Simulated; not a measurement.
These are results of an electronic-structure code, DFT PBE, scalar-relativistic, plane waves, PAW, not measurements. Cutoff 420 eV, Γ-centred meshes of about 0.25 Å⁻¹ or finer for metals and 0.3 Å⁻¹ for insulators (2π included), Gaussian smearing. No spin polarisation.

This relaxed BiS₇ cell comes from a structure search over trial cells.

```
Bi S
1.0
     3.52230    2.03360    4.78893
    -3.52230    2.03360    4.78893
     0.00000   -4.06720    4.78893
Bi S
1 7
Direct
  0.50000 0.50000 0.50000
  0.02894 0.65835 0.46121
  0.46121 0.02894 0.65835
  0.65835 0.46121 0.02894
  0.97106 0.34165 0.53879
  0.53879 0.97106 0.34165
  0.34165 0.53879 0.97106
  0.00000 0.00000 0.00000
```

Wave vectors count in units of this cell's reciprocal vectors.

Q: Is this structure dynamically stable?

A: No. The phonons at Γ go imaginary, to 182i cm⁻¹ at q = (0.00, 0.00, 0.00). (Phonon run: 6×6×6 k mesh, Gaussian smearing of 0.10 eV.) With atoms moved at random and symmetry off, it falls by 276 meV/atom into P1 (No. 1). Conventional cell: a = 6.461 Å, b = 6.665 Å, c = 6.858 Å, α = 73.9°, β = 77.1°, γ = 80.0°. Bi is surrounded by 4 S at 2.62–2.83 Å; S on its first site has 2 S at 2.04–2.11 Å; S on its second site has 1 S at 2.00 Å and 1 Bi at 2.79 Å; S on its third site is surrounded by 1 S at 2.07 Å and 1 Bi at 2.62 Å; 4 more sites not described.

```cif
data_structure
_symmetry_space_group_name_H-M 'P1'
_symmetry_Int_Tables_number 1
_cell_length_a 6.4613
_cell_length_b 6.6651
_cell_length_c 6.8580
_cell_angle_alpha 73.944
_cell_angle_beta 77.106
_cell_angle_gamma 80.047
_cell_volume 274.71
loop_
_atom_site_label
_atom_site_type_symbol
_atom_site_symmetry_multiplicity
_atom_site_Wyckoff_symbol
_atom_site_fract_x
_atom_site_fract_y
_atom_site_fract_z
_atom_site_occupancy
Bi1 Bi 1 a 0.46059 0.50233 0.52079 1
S1 S 1 a 0.28986 0.97406 0.61098 1
S2 S 1 a 0.89212 0.56507 0.40915 1
S3 S 1 a 0.46637 0.37842 0.91646 1
S4 S 1 a 0.56641 0.10482 0.48135 1
S5 S 1 a 0.02208 0.45181 0.66179 1
S6 S 1 a 0.53351 0.65073 0.96549 1
S7 S 1 a 0.26906 0.87276 0.93401 1
```

These runs have no spin–orbit coupling, which can matter for Bi. An odd number of electrons in the primitive cell allows no gap without spin; a larger cell or a magnetic state could open one. Phonons of metals hang on the k mesh and the smearing.

Wall time of the runs, where recorded: PBE phonon run, 3.6 min on 3 threads; PBE cell relaxation (2 runs, 8 atoms), 99 s to 7.7 min each on 1 to 4 threads. They ran on Intel Xeon at 2.7 GHz. Launch command of the longest: `dft run input.yaml --threads 4 --pin off --max-ram 10240MiB --backend cpu --events-out ev --progress --plain --runs-dir out`. The times give a sense of scale, and aren't a controlled comparison. The hosts were shared with other jobs. The program was a development build.
